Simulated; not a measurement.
Trial structures of Al2H3: starts and ends

Theory: DFT PBE, scalar-relativistic, plane waves, PAW. Settings: cutoff 420 eV, Γ-centred meshes spaced at most about 0.3 Å⁻¹, and about 0.25 Å⁻¹ or finer for metals (2π included), Gaussian smearing. No spin polarisation in the final relaxations.

Each guess was relaxed in cell and atoms at zero pressure, within the symmetry of its start. All energies are static (0 K, no zero-point motion). Coordination counts H atoms around Al (those within 1.25 times the shortest such distance or 1.15 times the sum of covalent radii; a plus sign parts nearer from farther groups; the shortest distance is added where it is long for a bond; a slash parts the counts of unlike sites).

```csv
guess,made from,start group,V start (Å³/atom),end group,V end (Å³/atom),coordination at the end,gap on mesh (eV),E over the lowest end (meV/atom)
1,random cell,P6/mmm,12.3,?,?,?,?,?
2,random cell,R-3m,12.9,R-3m,13.2,Al 3,0,56
3,Nd2O3 type,P321,10.0,P321,10.7,Al 3,0,0
4,Tl2F3 type,Pm-3m,10.9,Pm-3m,10.1,Al 6/12 from 2.6 Å,0,174
5,Ga3Ni2 type,P-3m1,10.0,P-3m1 (La2O3 (A sesquioxide)),8.9,Al 7,0,180
6,random cell,P4/mmm,12.7,P4/mmm,9.9,Al 4+4+4 from 2.3 Å,0,368
7,Ni3S2 type,R32,9.6,R32,8.9,Al 6,0,154
```

Guess 1 as it starts:

```
Al H
1.0
     5.02852    0.00000    0.00000
    -2.51426    4.35483    0.00000
     0.00000    0.00000    5.59627
Al H
4 6
Cartesian
  2.5143 0.0000 2.7981
  -1.2571 2.1774 2.7981
  1.2571 2.1774 2.7981
  0.0000 0.0000 0.0000
  1.1425 0.0000 2.7981
  -0.5713 0.9895 2.7981
  1.9430 3.3654 2.7981
  3.8860 0.0000 2.7981
  -1.9430 3.3654 2.7981
  0.5713 0.9895 2.7981
```

Question: Fill in the missing row: what does this guess relax into, and where does it rank?

Answer: It ends in space group P6/mmm (No. 191), with a = 6.987 Å, c = 2.766 Å, 11.7 Å³/atom and no gap. It lies 0.37 eV/atom over the lowest end, within the noise of guess 6 and so the highest of the set. Counting H atoms around Al, this end has Al 2/12 from 2.3 Å and the lowest (guess 3) has Al 3.

```cif
data_structure
_symmetry_space_group_name_H-M 'P6/mmm'
_symmetry_Int_Tables_number 191
_cell_length_a 6.9875
_cell_length_b 6.9875
_cell_length_c 2.7665
_cell_angle_alpha 90.000
_cell_angle_beta 90.000
_cell_angle_gamma 120.000
_cell_volume 116.98
loop_
_atom_site_label
_atom_site_type_symbol
_atom_site_symmetry_multiplicity
_atom_site_Wyckoff_symbol
_atom_site_fract_x
_atom_site_fract_y
_atom_site_fract_z
_atom_site_occupancy
Al1 Al 3 g 0.50000 0.00000 0.50000 1
Al2 Al 1 a 0.00000 0.00000 0.00000 1
H1 H 6 k 0.26278 0.00000 0.50000 1
```

The zero of energy is the elements' standard structures at the same level (H₂ as a molecule); no fitted shifts are applied.

Question: Is the lowest end bound against the elements?

Answer: No: its formation energy is +0.23 eV/atom. It can't be a ground state, since the elements alone are lower.

For metals, differences of a few meV/atom aren't resolved. No dispersion correction is applied, so the spacing and binding between layers, chains or molecules are poorly described (R-3m, P6/mmm), and this can change margins and order among such cells. A magnetic state wasn't ruled out in cells without spin, among them P321, R-3m, R32, Pm-3m, P-3m1 and others. With hydrogen, zero-point motion can shift formation energies by some tens of meV/atom. Cells relaxed within their symmetry can be saddle points; a later kick test found a lower structure for Al2H3 P-3m1. A lower structure may well exist outside this small set. Some candidate types were left out of the draw beforehand, so a known form may be missing.

Time and hardware: 7 of the runs behind this (PBE cell relaxation; inputs of 5 to 10 atoms) took 3.5 to 46 s of wall time each (median 31 s), on one thread of Intel Xeon 6975P-C (Granite Rapids). Launch command: `dft run input.yaml --threads 1 --pin off --max-ram 2560MiB --backend cpu --events-out ev --progress --plain --runs-dir out`. The hosts were shared with other jobs. The program was a development build.
